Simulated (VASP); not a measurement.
# Sc2C (Fm-3m) in VASP: further runs, part 2 of 2

VASP 6.6.1. The steps go on from the part before.

### Step 3. Relaxation of cell and atoms, RPBE

The input, INCAR:

```
  ALGO = Normal
  EDIFF = 1E-6
  EDIFFG = -0.005
  ENCUT = 600
  GGA = RP
  IBRION = 2
  ISIF = 3
  ISMEAR = 0
  LASPH = True
  LCHARG = False
  LREAL = False
  LWAVE = False
  NELM = 100
  NSW = 60
  PREC = Accurate
  SIGMA = 0.05
```

The input, KPOINTS:

```
k-points
0
Gamma
  8 8 8
```

The input, POSCAR:

```
Sc2C
1.0
    0.0000000000      2.8209500000      2.8209500000
    2.8209500000      0.0000000000      2.8209500000
    2.8209500000      2.8209500000      0.0000000000
Sc C
2 1
Direct
    0.7500000000      0.7500000000      0.7500000000
    0.2500000000      0.2500000000      0.2500000000
    0.0000000000      0.0000000000      0.0000000000
```

Potentials or basis: VASP PAW PBE potentials, release 64 (Sc_sv, C).

On the command line:

```sh
$ cat potpaw_PBE.64/Sc_sv/POTCAR potpaw_PBE.64/C/POTCAR > POTCAR
$ mpirun -np 1 vasp_std > vasp.out
```

OUTCAR:

```text
EDIFF = 1E-6
   EDIFFG = -0.005
   ENCUT = 600
   GGA = RP
   IBRION = 2
   ISIF = 3
   ISMEAR = 0
   LASPH = True
   LREAL = False
   NELM = 100
   NSW = 60
   PREC = Accurate

 ion  position               nearest neighbor table
   1  0.750  0.750  0.750-   3 2.44   3 2.44   3 2.44   3 2.44   2 2.82   2 2.82   2 2.82   2 2.82
                             2 2.82   2 2.82
   2  0.250  0.250  0.250-   3 2.44   3 2.44   3 2.44   3 2.44   1 2.82   1 2.82   1 2.82   1 2.82
                             1 2.82   1 2.82
   3  0.000  0.000  0.000-   1 2.44   1 2.44   1 2.44   1 2.44   2 2.44   2 2.44   2 2.44   2 2.44

  LATTYP: Found a face centered cubic cell.
 ALAT       =     5.6419000000

  Lattice vectors:

 A1 = (   0.0000000000,   2.8209500000,   2.8209500000)
 A2 = (   2.8209500000,   0.0000000000,   2.8209500000)
 A3 = (   2.8209500000,   2.8209500000,   0.0000000000)

[... 260 lines left out ...]

  energy without entropy =      -21.13231747  energy(sigma->0) =      -21.13416877

 E-fermi :   5.5788     XC(G=0): -10.8894

 val. band max:        5.4503263319   @ k =   0.2500   0.0000   0.0000
 cond. band min:       5.5978281496   @ k =   0.3750   0.1250   0.0000
 fundamental gap:      0.1475018177
 Fermi energy:         5.5787892908

 k-point     1 :       0.0000    0.0000    0.0000
  band No.  band energies     occupation
      1     -43.9742      2.00000
      2     -43.6882      2.00000
      3     -22.6971      2.00000
      4     -22.6971      2.00000
      5     -22.6971      2.00000
      6     -22.1766      2.00000
[... 457 lines left out ...]
      4     -22.7486      2.00000
      5     -22.4678      2.00000
      6     -22.4675      2.00000
[... 9 lines left out ...]
     16       7.1508      0.00000
     17       7.9928      0.00000

 [... further k-points ...]

------------------------ aborting loop because EDIFF is reached ----------------------------------------

  FORCE on cell =-STRESS in cart. coord.  units (eV):
  Direction    XX          YY          ZZ          XY          YZ          ZX
  --------------------------------------------------------------------------------------
  -------------------------------------------------------------------------------------
  Total       -0.0014058     -0.0014058     -0.0014058     -0.0000000      0.0000000      0.0000000
  in kB       -0.0486854     -0.0486854     -0.0486854     -0.0000000      0.0000000      0.0000000
  external PRESSURE =      -0.0486854 kB  Pullay stress =       0.0000000 kB
[... 18 lines left out ...]
  FREE ENERGIE OF THE ION-ELECTRON SYSTEM (eV)
  ---------------------------------------------------
  free  energy   TOTEN  =       -21.1360200606 eV

  energy  without entropy=      -21.1323174720  energy(sigma->0) =      -21.13416877

 reached required accuracy - stopping structural energy minimisation
```

CONTCAR:

```text
Sc2C
   1.00000000000000
    -0.0000000000000000    2.8492918605745570    2.8492918605745570
     2.8492918605745570    0.0000000000000000    2.8492918605745570
     2.8492918605745570    2.8492918605745570    0.0000000000000000
  Sc              C
     2     1
Direct
     0.7500000000000000    0.7500000000000000    0.7500000000000000
     0.2500000000000000    0.2500000000000000    0.2500000000000000
     0.0000000000000000    0.0000000000000000    0.0000000000000000

  0.00000000E+00  0.00000000E+00  0.00000000E+00
  0.00000000E+00  0.00000000E+00  0.00000000E+00
  0.00000000E+00  0.00000000E+00  0.00000000E+00
```

It took 50 s on 1 thread of Intel Xeon Platinum 8259CL at 2.50GHz (Skylake/Cascade Lake), shared host; peak memory 0.19 GiB.

Results:

| Item | Value |
| --- | --- |
| Free energy | -21.1360 eV |
| Relaxed volume | 15.42 Å³/atom |
| Relaxed cell | a = 4.030 Å, b = 4.030 Å, c = 4.030 Å, α = 60.00°, β = 60.00°, γ = 60.00° |
| Space group after relaxing (to 0.05 Å) | Fm-3m (No. 225) |
| Energy gained by relaxing | 4.9 meV/atom |
| Ionic steps | 3 |
| Pressure after relaxing | 0.0 GPa |
| Band gap on the k mesh | none (metal or under the smearing width) |

Step by step:
```tsv
step	energy change (eV)	largest force (eV/Å)	pressure (GPa)	volume (Å³)
1	0.0000	0.0000	3.52	44.90
2	-0.0099	0.0000	-1.86	47.07
3	-0.0147	0.0000	0.00	46.26
```

Final structure:
```xyz
3
Lattice="0.0000 2.8493 2.8493 2.8493 0.0000 2.8493 2.8493 2.8493 0.0000" Properties=species:S:1:pos:R:3 pbc="T T T"
Sc    4.2739    4.2739    4.2739
Sc    1.4246    1.4246    1.4246
C     0.0000    0.0000    0.0000
```

Levels at points of the mesh, in eV from the Fermi level:
| k point | band 10 | band 11 | band 12 | band 13 | band 14 | band 15 | band 16 | band 17 |
| --- | --- | --- | --- | --- | --- | --- | --- | --- |
| (0.00, 0.00, 0.00) | -3.36 | -3.36 | -3.36 | -0.64 | -0.64 | 0.52 | 4.25 | 4.25 |
| (0.50, 0.00, 0.00) | -3.90 | -2.46 | -2.46 | 0.94 | 0.94 | 1.09 | 2.20 | 2.20 |
| (0.50, 0.50, 0.00) | -4.16 | -1.76 | -1.76 | -1.55 | 0.18 | 0.30 | 2.77 | 2.78 |

Caveat: the PAW data sets were made with another functional, which shifts forces and pressure a little.

### Step 4. Relaxation of the atoms, PBE+rVV10+U (cell strained at random at fixed volume)

The input, INCAR:

```
SYSTEM = Sc2C
PREC = Accurate
ENCUT = 500
EDIFF = 1E-6
ISMEAR = -5
SIGMA = 0.05
LREAL = .False.
LASPH = .True.
NELM = 100
ALGO = Fast
ISIF = 2
LWAVE = .False.
LCHARG = .False.
LMAXMIX = 4
LDAU = .True.
LDAUTYPE = 1
LDAUL = 2 -1
LDAUU = 2 0
LDAUJ = 0.9 0
LDAUPRINT = 1
GGA = PE
LUSE_VDW = .True.
IVDW_NL = 2
BPARAM = 10.0
CPARAM = 0.0093
IBRION = 2
NSW = 60
EDIFFG = -0.01
```

The input, KPOINTS:

```
Automatic mesh
0
Gamma
  6 6 6
  0 0 0
```

The input, POSCAR:

```
Sc2C
1.0
   -0.0476580000      2.8321020000      2.7868250000
    2.8663890000     -0.0189330000      2.7581010000
    2.8431430000      2.7801300000      0.0043140000
Sc C
2 1
Selective dynamics
Direct
    0.7500000000      0.7500000000      0.7500000000  F F F
    0.2500000000      0.2500000000      0.2500000000  T T T
    0.0000000000      0.0000000000      0.0000000000  T T T
```

On the command line:

```sh
$ cat potpaw_PBE.64/Sc_sv/POTCAR potpaw_PBE.64/C/POTCAR > POTCAR
$ mpirun -np 1 vasp_std > vasp.out
```

Wall time 8.9 min (1 thread of Intel Xeon Platinum 8259CL at 2.50GHz (Skylake/Cascade Lake), shared host); peak memory 0.34 GiB.

The run converged. Its results:

```
Free energy               : -20.4117 eV
Energy gained by relaxing : 0.2 meV/atom
Ionic steps               : 5
Pressure after relaxing   : 2.3 GPa
Band gap on the k mesh    : none (metal or under the smearing width)
```

Stress tensor (GPa, compression positive):
```
-3.87  0.77  0.24
 0.77  2.93 -0.36
 0.24 -0.36  7.84
```

Step by step:
```
step  energy change (eV)  largest force (eV/Å)  pressure (GPa)
   1              0.0000                0.1035            2.33
   2             -0.0004                0.0667            2.32
   3             -0.0004                0.0365            2.30
   4             -0.0005                0.0234            2.30
   5             -0.0005                0.0057            2.30
```

Final structure:
```
Sc C
1.0
    -0.04766    2.83210    2.78682
     2.86639   -0.01893    2.75810
     2.84314    2.78013    0.00431
Sc C
2 1
Cartesian
  4.2464 4.1950 4.1619
  1.4116 1.4010 1.3974
  2.8420 2.7810 0.0095
```

Levels at points of the mesh, in eV from the Fermi level:
```
           k point  band 10  band 11  band 12  band 13  band 14  band 15  band 16  band 17
(0.00, 0.00, 0.00)    -3.51    -3.35    -3.27    -0.55    -0.53     0.61     4.47     4.76
(0.50, 0.00, 0.00)    -4.06    -2.51    -2.36     1.03     1.16     1.32     2.33     2.45
(0.00, 0.50, 0.00)    -3.99    -2.51    -2.39     1.02     1.11     1.20     2.35     2.47
(0.50, 0.50, 0.00)    -4.16    -1.88    -1.78    -1.45     0.25     0.44     2.77     2.94
(0.00, 0.00, 0.50)    -3.92    -2.56    -2.37     0.91     1.12     1.15     2.39     2.52
(0.50, 0.00, 0.50)    -4.23    -1.83    -1.69    -1.56     0.33     0.39     2.88     2.90
(0.00, 0.50, 0.50)    -4.33    -1.69    -1.68    -1.62     0.21     0.58     2.74     2.89
(0.50, 0.50, 0.50)    -3.93    -2.57    -2.35     0.88     1.13     1.19     2.43     2.54
```

Eigenvalues of the final occupation matrices:
```
    site  spin  trace               eigenvalues
site 1 d     1   0.59  0.10 0.10 0.12 0.13 0.13
site 1 d     2   0.59  0.10 0.10 0.12 0.13 0.13
site 2 d     1   0.59  0.10 0.10 0.12 0.13 0.13
site 2 d     2   0.59  0.10 0.10 0.12 0.13 0.13
```

Caveat: U without spin polarisation on a metal has little footing; pairwise dispersion overbinds metals, which lowers pressure and volume; the U is typed as a test and isn't derived for this compound; tetrahedron occupations give inexact forces and stress in metals.

### Step 5. Summary

| task | level | U | cell | k mesh | cutoff (eV) | smearing | LDAUTYPE | hund's J | atoms held fixed (from 0) | gap on the mesh (eV) | pressure (GPa) | relaxed volume (Å³/atom) |
| --- | --- | --- | --- | --- | --- | --- | --- | --- | --- | --- | --- | --- |
| relaxation of cell and atoms | PBE | - | relaxed | 8 × 8 × 8 | 600 | gaussian 0.05 eV | - | - | - | none | 0.0 | 15.02 |
| relaxation of cell and atoms | RPBE | - | relaxed | 8 × 8 × 8 | 600 | gaussian 0.05 eV | - | - | - | none | 0.0 | 15.42 |
| relaxation of the atoms | PBE+rVV10+U | Sc d U = 2 eV, J = 0.9 eV | atoms relaxed from: cell strained at random at fixed volume | 6 × 6 × 6 | 500 | tetrahedron | 1 | 0.9 | [0] | none | 2.3 | - |

Alike in all rows: potentials or basis VASP PAW PBE potentials, release 64 (Sc_sv, C); no spin polarisation.

Caveats: the PAW data sets were made with another functional, which shifts forces and pressure a little (some runs); U without spin polarisation on a metal has little footing (some runs); pairwise dispersion overbinds metals, which lowers pressure and volume (some runs); the U is typed as a test and isn't derived for this compound (some runs); tetrahedron occupations give inexact forces and stress in metals (some runs).

Total energies depend on the potentials used, so only differences within one code and one set of settings carry meaning.
